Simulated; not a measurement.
Method: DFT PBE, scalar-relativistic, plane waves, PAW. Cutoff 420 eV, Γ-centred 12×12×2 mesh (8-atom cell), Gaussian smearing of 0.02 eV, no spin polarisation.

Energies over the elements count from the elements' standard structures at the same level, with no fitted energy shifts.

Task: Find a candidate trigonal semiconductor made of Cd, Mg and S, with a gap near 0.9 eV, a formation energy near −0.59 eV/atom and a density near 5.03 g/cm³, in a cell of 8 atoms.

Result: MgCd4S3, space group P-3m1 (No. 164). Mg is surrounded by 6 S at 2.66 Å; around Cd on its first site lie 1 Cd at 2.70 Å and 3 S at 2.73 Å; Cd on its second site is surrounded by 1 Cd at 2.70 Å and 3 S at 2.74 Å; around S on a site of symmetry -3m lie 6 Cd at 2.73 Å; 1 more site not described.

```
Mg Cd S
1.0
     3.84498    0.00000    0.00000
    -1.92249    3.32985    0.00000
     0.00000    0.00000   14.69146
Mg Cd S
1 4 3
Cartesian
  0.0000 0.0000 0.0000
  1.9225 1.1100 5.7577
  0.0000 2.2199 8.9337
  1.9225 1.1100 3.0614
  0.0000 2.2199 11.6301
  0.0000 0.0000 7.3457
  0.0000 2.2199 1.4576
  1.9225 1.1100 13.2339
```

| Property | Result |
| --- | --- |
| Volume per atom | 23.51 Å³ |
| Density | 5.03 g/cm³ |
| Energy over the elements | −0.586 eV/atom |
| Gap on the 12×12×2 mesh of the 8-atom cell | 0.89 eV |

The cell was found from a proposed guess, not taken from experiment. The answer needn't be unique; the calculation gave this one.

Kohn–Sham gaps at this level usually fall short of measured ones. The reference form of S is held partly by dispersion forces, which this level lacks. A later test with randomly moved atoms came back to the same energy, though modes that don't fit the test's cell weren't probed.

Of two of the runs behind this (PBE cell relaxation; inputs of 8 atoms), the shorter needed 74 s of wall time and the longer 93 s, on one thread of Intel Xeon Platinum 8259CL (Skylake/Cascade Lake). Launch command: `dft run input.yaml --threads 1 --pin off --max-ram 2560MiB --backend cpu --events-out ev --progress --plain --runs-dir out`. The hosts were shared, so the times are rough. The program was a development build.
